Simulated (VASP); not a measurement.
# W: formation energy: vacancy of W

W, defect, 63 atoms in the cell. PBE, supercell with a point defect; PAW potentials W_sv (PBE set).

Defect: vacancy of W; Atoms relaxed: yes.

## Input

INCAR.step1:
```
PREC     = Accurate       # precision mode
ENCUT    = 340            # plane-wave cutoff, eV
EDIFF    = 1E-7           # SCF threshold, eV
ISMEAR   = 1              # smearing method
SIGMA    = 0.15           # smearing width, eV
ALGO     = Normal         # electronic algorithm
LREAL    = False          # projectors in reciprocal space
LASPH    = True           # aspherical terms in the spheres
NELM     = 100            # most SCF steps
LWAVE    = False          # write WAVECAR
LCHARG   = False          # write CHGCAR
IBRION   = 2              # ionic algorithm
NSW      = 30             # ionic steps
ISIF     = 3              # what is computed and relaxed
EDIFFG   = -0.005         # ionic threshold
KPAR     = 4             
```

INCAR.step2:
```
PREC     = Accurate       # precision mode
ENCUT    = 290            # plane-wave cutoff, eV
EDIFF    = 1E-6           # SCF threshold, eV
ISMEAR   = 1              # smearing method
SIGMA    = 0.15           # smearing width, eV
ALGO     = Normal         # electronic algorithm
LREAL    = Auto         
LASPH    = True           # aspherical terms in the spheres
NELM     = 100            # most SCF steps
LWAVE    = False          # write WAVECAR
LCHARG   = False          # write CHGCAR
ISYM     = 2            
KPAR     = 2            
NCORE    = 2             
```

INCAR.step3, as INCAR.step2 but for:
```
- EDIFF = 1E-6
- ISYM = 2
+ EDIFF = 1E-5
+ ISYM = 0
+ IBRION = 2
+ NSW = 80
+ EDIFFG = -0.03
+ POTIM = 0.4
```

KPOINTS.step1:
```
k-points
0
Gamma
  15 15 15
```

KPOINTS.step2:
```
k-points
0
Gamma
  2 2 2
```

POSCAR.step1:
```
W
1.0
   -1.5823450000      1.5823450000      1.5823450000
    1.5823450000     -1.5823450000      1.5823450000
    1.5823450000      1.5823450000     -1.5823450000
W
1
Direct
    0.0000000000      0.0000000000      0.0000000000
```

POSCAR.step2:
```
W
1.0
   -6.3683346486      6.3683346486      6.3683346486
    6.3683346486     -6.3683346486      6.3683346486
    6.3683346486      6.3683346486     -6.3683346486
W
64
Direct
    0.0000000000      0.0000000000      0.0000000000
    0.0000000000      0.0000000000      0.2500000000
    0.0000000000      0.0000000000      0.5000000000
    0.0000000000      0.0000000000      0.7500000000
    0.0000000000      0.2500000000      0.0000000000
    0.0000000000      0.2500000000      0.2500000000
    0.0000000000      0.2500000000      0.5000000000
    0.0000000000      0.2500000000      0.7500000000
    0.0000000000      0.5000000000      0.0000000000
    0.0000000000      0.5000000000      0.2500000000
    0.0000000000      0.5000000000      0.5000000000
    0.0000000000      0.5000000000      0.7500000000
    0.0000000000      0.7500000000      0.0000000000
    0.0000000000      0.7500000000      0.2500000000
    0.0000000000      0.7500000000      0.5000000000
    0.0000000000      0.7500000000      0.7500000000
    0.2500000000      0.0000000000      0.0000000000
    0.2500000000      0.0000000000      0.2500000000
    0.2500000000      0.0000000000      0.5000000000
    0.2500000000      0.0000000000      0.7500000000
    0.2500000000      0.2500000000      0.0000000000
    0.2500000000      0.2500000000      0.2500000000
    0.2500000000      0.2500000000      0.5000000000
    0.2500000000      0.2500000000      0.7500000000
    0.2500000000      0.5000000000      0.0000000000
    0.2500000000      0.5000000000      0.2500000000
    0.2500000000      0.5000000000      0.5000000000
    0.2500000000      0.5000000000      0.7500000000
    0.2500000000      0.7500000000      0.0000000000
    0.2500000000      0.7500000000      0.2500000000
    0.2500000000      0.7500000000      0.5000000000
    0.2500000000      0.7500000000      0.7500000000
    0.5000000000      0.0000000000      0.0000000000
    0.5000000000      0.0000000000      0.2500000000
    0.5000000000      0.0000000000      0.5000000000
    0.5000000000      0.0000000000      0.7500000000
    0.5000000000      0.2500000000      0.0000000000
    0.5000000000      0.2500000000      0.2500000000
    0.5000000000      0.2500000000      0.5000000000
    0.5000000000      0.2500000000      0.7500000000
    0.5000000000      0.5000000000      0.0000000000
    0.5000000000      0.5000000000      0.2500000000
    0.5000000000      0.5000000000      0.5000000000
    0.5000000000      0.5000000000      0.7500000000
    0.5000000000      0.7500000000      0.0000000000
    0.5000000000      0.7500000000      0.2500000000
    0.5000000000      0.7500000000      0.5000000000
    0.5000000000      0.7500000000      0.7500000000
    0.7500000000      0.0000000000      0.0000000000
    0.7500000000      0.0000000000      0.2500000000
    0.7500000000      0.0000000000      0.5000000000
    0.7500000000      0.0000000000      0.7500000000
    0.7500000000      0.2500000000      0.0000000000
    0.7500000000      0.2500000000      0.2500000000
    0.7500000000      0.2500000000      0.5000000000
    0.7500000000      0.2500000000      0.7500000000
    0.7500000000      0.5000000000      0.0000000000
    0.7500000000      0.5000000000      0.2500000000
    0.7500000000      0.5000000000      0.5000000000
    0.7500000000      0.5000000000      0.7500000000
    0.7500000000      0.7500000000      0.0000000000
    0.7500000000      0.7500000000      0.2500000000
    0.7500000000      0.7500000000      0.5000000000
    0.7500000000      0.7500000000      0.7500000000
```

POSCAR.step3:
```
W
1.0
   -6.3683346486      6.3683346486      6.3683346486
    6.3683346486     -6.3683346486      6.3683346486
    6.3683346486      6.3683346486     -6.3683346486
W
63
Direct
    0.0015938230      0.0024025120      0.2499764460
    0.0000000000      0.0000000000      0.5000000000
    0.9994582570      0.0014682020      0.7486495680
    0.0007694320      0.2518921740      0.0070740630
    0.9981784880      0.2461606920      0.2440722340
    0.0000000000      0.2500000000      0.5000000000
    0.0000000000      0.2500000000      0.7500000000
    0.0000000000      0.5000000000      0.0000000000
    0.0000000000      0.5000000000      0.2500000000
    0.0000000000      0.5000000000      0.5000000000
    0.0000000000      0.5000000000      0.7500000000
    0.9953991110      0.7387882780      0.9920073300
    0.0000000000      0.7500000000      0.2500000000
    0.0000000000      0.7500000000      0.5000000000
    0.9972912860      0.7467024350      0.7459879620
    0.2528735930      0.0008950530      0.0045694830
    0.2490185820      0.0054017260      0.2522062280
    0.2500000000      0.0000000000      0.5000000000
    0.2500000000      0.0000000000      0.7500000000
    0.2479665010      0.2505024860      0.0031326870
    0.2492541220      0.2477937720      0.2456660570
    0.2500000000      0.2500000000      0.5000000000
    0.2500000000      0.2500000000      0.7500000000
    0.2500000000      0.5000000000      0.0000000000
    0.2500000000      0.5000000000      0.2500000000
    0.2500000000      0.5000000000      0.5000000000
    0.2500000000      0.5000000000      0.7500000000
    0.2500000000      0.7500000000      0.0000000000
    0.2500000000      0.7500000000      0.2500000000
    0.2500000000      0.7500000000      0.5000000000
    0.2500000000      0.7500000000      0.7500000000
    0.5000000000      0.0000000000      0.0000000000
    0.5000000000      0.0000000000      0.2500000000
    0.5000000000      0.0000000000      0.5000000000
    0.5000000000      0.0000000000      0.7500000000
    0.5000000000      0.2500000000      0.0000000000
    0.5000000000      0.2500000000      0.2500000000
    0.5000000000      0.2500000000      0.5000000000
    0.5000000000      0.2500000000      0.7500000000
    0.5000000000      0.5000000000      0.0000000000
    0.5000000000      0.5000000000      0.2500000000
    0.5000000000      0.5000000000      0.5000000000
    0.5000000000      0.5000000000      0.7500000000
    0.5000000000      0.7500000000      0.0000000000
    0.5000000000      0.7500000000      0.2500000000
    0.5000000000      0.7500000000      0.5000000000
    0.5000000000      0.7500000000      0.7500000000
    0.7488380010      0.9963255700      0.9961685430
    0.7500000000      0.0000000000      0.2500000000
    0.7500000000      0.0000000000      0.5000000000
    0.7517901070      0.0028107820      0.7523711070
    0.7500000000      0.2500000000      0.0000000000
    0.7500000000      0.2500000000      0.2500000000
    0.7500000000      0.2500000000      0.5000000000
    0.7500000000      0.2500000000      0.7500000000
    0.7500000000      0.5000000000      0.0000000000
    0.7500000000      0.5000000000      0.2500000000
    0.7500000000      0.5000000000      0.5000000000
    0.7500000000      0.5000000000      0.7500000000
    0.7520570530      0.7504082700      0.9975346770
    0.7500000000      0.7500000000      0.2500000000
    0.7500000000      0.7500000000      0.5000000000
    0.7508008370      0.7594451690      0.7507301750
```

Commands (each step's output is kept before the next begins):
```
cat potpaw_PBE.64/W_sv/POTCAR > POTCAR
cp INCAR.step1 INCAR
cp KPOINTS.step1 KPOINTS
cp POSCAR.step1 POSCAR
mpirun -np 4 vasp_std > vasp.out
rm WAVECAR CHG
cp INCAR.step2 INCAR
cp KPOINTS.step2 KPOINTS
cp POSCAR.step2 POSCAR
mpirun -np 4 vasp_std > vasp.out
rm WAVECAR CHG
cp INCAR.step3 INCAR
cp POSCAR.step3 POSCAR
mpirun -np 4 vasp_std > vasp.out
```

## Result

- Formation energy (eV): 3.86
- Pressure added in the cell (GPa): -1.4

Elements' reference energies:

| Element | eV/atom |
|---|---|
| W | -12.954 |

Supercell on the primitive cell's vectors: (4 0 0), (0 4 0), (0 0 4).

VASP 6.6.1 took 7955 s on 4 cores (Intel Xeon Platinum 8259CL @ 2.50GHz (Skylake/Cascade Lake)), a shared host.
